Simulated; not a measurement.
# TiB2 (P6/mmm): relaxation of cell and ions from a Python script

What cell does TiB2 (P6/mmm) relax to? The task is a relaxation of cell and ions, for TiB2 (P6/mmm).

All numbers are computed with an electronic-structure code, driven from Python. Level of theory: DFT LDA, plane waves, PAW.

**What was measured.**

From a printed reference work, monograph, for a bulk crystal of TiB2: lattice constant a 3.028 Å; lattice constant c 3.228 Å.

The runs below are set against these values where they give the same quantity.

### 1 Starting point

Symmetry: P6/mmm, No. 191, hexagonal system. Conventional cell: a = 3.029 Å, b = 3.029 Å, c = 3.228 Å, α = 90.00°, β = 90.00°, γ = 120.00°. Ti (site symmetry 6/mmm) is surrounded by 12 B at 2.38 Å. Around B (site symmetry -6m2) lie 3 B at 1.75 Å and 6 Ti at 2.38 Å.

The script holds or builds the structure itself.

### 2 The script

Contents of run_vcrelax.py:

```python
"""Cell relaxation of TiB2."""

import dft as az
from ase import Atoms
from ase.data import atomic_numbers
from ase.neighborlist import neighbor_list
import numpy as np
from pymatgen.core import Lattice, Structure
from pymatgen.io.ase import AseAtomsAdaptor
import spglib

FUNCTIONAL = "LDA"
KGRID = (9, 9, 7)
FMAX = 0.05

def edges_and_angles(cell):
    cell = np.asarray(cell)
    a, b, c = np.linalg.norm(cell, axis=1)
    cosines = cell[1] @ cell[2] / (b * c), cell[0] @ cell[2] / (a * c), cell[0] @ cell[1] / (a * b)
    return (a, b, c, *np.degrees(np.arccos(cosines)))

pmg_structure = Structure(
    Lattice([(3.0292, 0.0, 0.0), (-1.5146, 2.623364, 0.0), (0.0, 0.0, 3.2284)]),
    ["Ti", "B", "B"],
    [
        (0.0, 0.0, 0.0),
        (1 / 3, 2 / 3, 0.5),
        (2 / 3, 1 / 3, 0.5),
    ],
)
tib2 = az.Crystal.from_ase(AseAtomsAdaptor.get_atoms(pmg_structure))

# every cell quantity that the symmetry leaves free
calc = (
    tib2.calculation()
    .functional(FUNCTIONAL)
    .pseudopotentials("paw")
    .kpoints(*KGRID)
    .occupations(az.OccupationsMethod.METHFESSEL_PAXTON, width=50 * az.meV)
    .relax(force_tolerance=FMAX, cell=True)
)
steps = []


def collect(event):
    if event["event"] == "relax_step":
        steps.append(event["data"])


res = calc.session().plan().execute(on_event=collect)
data = res.report
for s in steps:
    flag = "" if s["accepted"] else "  (rejected)"
    print("step %2d  E = %.5f eV  largest force component = %.4f eV/A%s" % (s["step"], s["lagrangian_ev"], s["allowed_force_max_ev_ang"], flag))

first, last = steps[0], steps[-1]
symbols = [site.symbol for site in res.lattice.sites]
print(f"energy gained {first['lagrangian_ev'] - last['lagrangian_ev']:.4f} eV in {len(steps) - 1} steps")
for label, vectors in (("before", first["cell_ang"]), ("after", res.lattice.cell_ang)):
    print(label, "a b c (A) {:.4f} {:.4f} {:.4f}  angles {:.2f} {:.2f} {:.2f}".format(*edges_and_angles(vectors)), f" V = {abs(np.linalg.det(vectors)):.3f} A^3")
print("final stress xx yy zz (GPa, compression positive):", np.round(np.diag(data["stress_gpa"]), 3) + 0.0)

fractions = [site.position_frac for site in res.lattice.sites]
numbers = [atomic_numbers[s] for s in symbols]
for tolerance in (1e-3, 1e-2, 1e-1):
    print(f"space group at {tolerance} A:", spglib.get_spacegroup((res.lattice.cell_ang, fractions, numbers), symprec=tolerance))

print("atom   start x y z (A)              end x y z (A)")
for symbol, a, b in zip(symbols, first["positions_ang"], last["positions_ang"]):
    print(f"{symbol:3s}", " ".join(f"{v:8.4f}" for v in a), "  ", " ".join(f"{v:8.4f}" for v in b))

final = Atoms(symbols, positions=last["positions_ang"], cell=res.lattice.cell_ang, pbc=True)
i, j, d = neighbor_list("ijd", final, 4.5)
print("neighbours within 1.2 times the shortest distance of each atom (A)")
for atom in range(len(final)):
    near = [m for m in np.argsort(d) if i[m] == atom]
    shell = [m for m in near if d[m] < 1.2 * d[near[0]]]
    print(f"{symbols[atom]}{atom} ({len(shell)}):", ", ".join(f"{symbols[j[m]]} {d[m]:.3f}" for m in shell))

energy = data["free_energy_ev"]
print("TiB2: {:.6f} eV = {:.6f} Ry = {:.6f} Ha".format(energy, energy / 13.605693, energy / 27.211386))
print("Fermi level {:.4f} eV, {} k-points, {} symmetry operations".format(data["fermi_energy_ev"], data["n_kpoints"], data["n_symmetry_ops"]))
```

### 3 What the engine is handed

The engine receives this input:

```yaml
crystal:
  lattice:
    - [3.0292, 0.0, 0.0]
    - [-1.5146, 2.623364, 0.0]
    - [0.0, 0.0, 3.2284]
  atoms:
    - { symbol: Ti, position: [0.0, 0.0, 0.0] }
    - { symbol: B, position: [0.33333333333333326, 0.6666666666666666, 0.5] }
    - { symbol: B, position: [0.6666666666666666, 0.3333333333333333, 0.5] }
kpoints:
  mp_grid:
    grid: [9, 9, 7]
hamiltonian:
  xc: lda
  pseudopotentials:
    kind: paw
scf:
  occupations:
    method: methfessel_paxton
    width: 0.05
relax:
  f_tol: 0.05
  cell: {}
```

### 4 Running it

The run is started by

```console
$ python run_vcrelax.py
```

The log of the run:

```text
DeckWarning: basis.ecutwfc = 420 eV, auto-derived from the records' recommended cutoffs: set by Ti (normal level)
step  1  E = -2753.26111 eV  largest force component = 0.0000 eV/A
step  2  E = -2753.30355 eV  largest force component = 0.0000 eV/A
step  3  E = -2753.30600 eV  largest force component = 0.0000 eV/A
step  4  E = -2753.30625 eV  largest force component = 0.0000 eV/A
step  5  E = -2753.30459 eV  largest force component = 0.0000 eV/A
step  6  E = -2753.30461 eV  largest force component = 0.0000 eV/A
step  7  E = -2753.30458 eV  largest force component = 0.0000 eV/A
energy gained 0.0435 eV in 6 steps
before a b c (A) 3.0292 3.0292 3.2284  angles 90.00 90.00 120.00  V = 25.655 A^3
after a b c (A) 2.9960 2.9960 3.1539  angles 90.00 90.00 120.00  V = 24.517 A^3
final stress xx yy zz (GPa, compression positive): [-0.002 -0.002 -0.004]
space group at 0.001 A: P6/mmm (191)
space group at 0.01 A: P6/mmm (191)
space group at 0.1 A: P6/mmm (191)
atom   start x y z (A)              end x y z (A)
Ti    0.0000   0.0000   0.0000      0.0000   0.0000  -0.0000
B     0.0000   1.7489   1.6142     -0.0000   1.7298   1.5770
B     1.5146   0.8745   1.6142      1.4980   0.8649   1.5770
neighbours within 1.2 times the shortest distance of each atom (A)
Ti0 (12): B 2.341, B 2.341, B 2.341, B 2.341, B 2.341, B 2.341, B 2.341, B 2.341, B 2.341, B 2.341, B 2.341, B 2.341
B1 (3): B 1.730, B 1.730, B 1.730
B2 (3): B 1.730, B 1.730, B 1.730
TiB2: -2753.304584 eV = -202.364156 Ry = -101.182078 Ha
Fermi level 15.6403 eV, 48 k-points, 24 symmetry operations
```

(Warnings from the package without file and line.)

It took 8.3 s on 1 thread of Arm Neoverse V1, shared host; peak memory 0.43 GiB.

Lines on the test bed's own set-up are left out of the output.

A comment line of the script is reworded here; the code is as run.

### 5 Size and end state of the run

From the engine's report, whether the script printed it or not:

| item | value |
| --- | --- |
| SCF cycles in all | 29 |
| k-points solved | 48 |
| plane waves | 467 |
| bands | 13 |
| valence electrons | 18 |
| free energy (eV) | -2753.30458 |
| Fermi level (eV) | 15.640 |
| lowest empty less highest filled level on the mesh, by band count (eV) | -0.572 |
| pressure (GPa; positive when compressed) | 0.00 |

### 6 How the relaxation went

The steps of the relaxation:

| step | energy from step 1 (eV/cell) | largest force component (eV/Å) | pressure (GPa) | volume (Å³) |
| --- | --- | --- | --- | --- |
| 1 | 0.0000 | 0.0000 | -11.27 | 25.66 |
| 2 | -0.0424 | 0.0000 | -2.40 | 24.72 |
| 3 | -0.0449 | 0.0000 | 0.60 | 24.48 |
| 4 | -0.0451 | 0.0000 | 0.01 | 24.53 |
| 5 | -0.0435 | 0.0000 | -0.09 | 24.53 |
| 6 | -0.0435 | 0.0000 | 0.00 | 24.52 |
| 7 | -0.0435 | 0.0000 | 0.00 | 24.52 |

Step 1 is the start. Steps 5, 7 each repeat the geometry before them on a plane-wave basis chosen anew, so the energy can jump there without any move.

|  | before | after | change |
| --- | --- | --- | --- |
| a (Å) | 3.029 | 2.996 | -1.1 % |
| b (Å) | 3.029 | 2.996 | -1.1 % |
| c (Å) | 3.228 | 3.154 | -2.3 % |
| volume (Å³/atom) | 8.55 | 8.17 | -4.4 % |
| shortest distance (Å) | 1.749 | 1.730 | -1.1 % |
| space group (0.01 Å) | P6/mmm | P6/mmm | same |

Forces and stress were held to the start's 24 operations: a distortion of lower symmetry was not tested.

### 7 Outcome

| quantity | value |
| --- | --- |
| free energy | -2753.3046 eV (-917.7682 eV/atom) |
| moves of the relaxation | 4 |
| energy gained (ahead of the last change of basis) | 14.5 meV/atom |
| last largest force component | 0.0000 eV/Å |
| relaxed conventional cell | a = 2.996 Å, b = 2.996 Å, c = 3.154 Å, α = 90.00°, β = 90.00°, γ = 120.00° |
| space group at the end | P6/mmm |

A measured lattice constant a of TiB2 is 3.028 Å (a printed reference work, monograph); the calculated 2.996 Å misses it by -1.1 %. Measured lattice constant c of TiB2: 3.228 Å (a printed reference work, monograph). This calculation gives 3.154 Å (-2.3 %). That is the cell relaxed with LDA, without thermal expansion or zero-point motion. The volume shrank by 4.4 % over 4 moves, and the space group stayed P6/mmm. Caveats:
- The run is spin-unpolarised.
- Forces vanish by symmetry, so the ions can't move, and the end may be a saddle.
- The mesh is modest for a metal, so energies can be off by several to tens of meV an atom and pressures by half a GPa or more; differences at equal mesh fare better.
- The zero of the levels is a convention of the potentials, so an absolute Fermi energy is no work function.
- Energies along a relaxation are free energies. Rows at an unchanged volume are solved on a plane-wave basis chosen afresh for that cell, so the energy jumps there and such rows are no steps of the walk.
